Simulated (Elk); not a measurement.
# Cd (fcc type) with the speed of light scaled

```
Cd
1.0
     0.00000    2.26077    2.26077
     2.26077    0.00000    2.26077
     2.26077    2.26077    0.00000
Cd
1
Direct
  0.00000 0.00000 0.00000
```

This is a prototype cell at a chosen volume, and whether it is the ground state is a separate question.

All numbers are PBE results (scalar-relativistic) from Elk 11.2.3 (with local patches), with a Γ-centred 15×15×15 k mesh, Fermi–Dirac smearing of 0.082 eV, R·Kmax = 7.5, lmax = 8, sphere radii Cd 2.60 bohr, no spin polarisation. Methods: all-electron APW+lo with Dirac cores.

Elk's basis wasn't converged run by run.

The speed of light is multiplied by the factor in the first column at a fixed cell: 100 is the non-relativistic limit, and factors under 1 make relativity stronger than in nature. Core levels are depths below the Fermi level (valence top where gapped); d and s states are counted within 12 eV under the Fermi level. The bcc partner has the same volume and radius and a 15×15×15 mesh; energies are extrapolated to zero smearing.

| c/c0 | N(EF), interpolated DOS (states/eV/atom) | Cd 4s (eV) | Cd 3p splitting (eV) | centre of filled d (eV) | filled s in the sphere (e) | E(fcc) − E(bcc) (meV/atom) | sphere electrons − Z, Cd |
| --- | --- | --- | --- | --- | --- | --- | --- |
| 1 | 0.38 | 102.8 | 34.38 | -8.60 | 0.64 | -48.6 | -1.411 |
| 1.5 | 0.38 | 98.3 | 14.58 | ? | 0.57 | -54.5 | -1.433 |
| 2 | 0.38 | 96.8 | 8.07 | -9.30 | 0.55 | -55.3 | -1.440 |
| 5 | 0.38 | 95.2 | 1.27 | -9.49 | 0.53 | -55.7 | -1.446 |
| 100 | 0.38 | 94.9 | 0.00 | -9.52 | 0.52 | -55.7 | ? |

(1) What belongs in the row "100", column "sphere electrons − Z, Cd"?

(2) Fill in "centre of filled d (eV)" for the row "1.5".

(3) How does the Cd 3p splitting scale with c?

## Answers

(1) -1.448.

(2) -9.12.

(3) From c/c0 = 1 to 5 it falls from 34.38 to 1.27 eV, a power of c^-2.05. First-order theory gives c^−2, which holds well here.

Timing: 10 timed runs behind this took 16 to 17 s of wall time each (median 16 s), on one thread of Arm Neoverse V1. Launch command: `OMP_NUM_THREADS=1 elk`. The hosts were shared with other jobs.
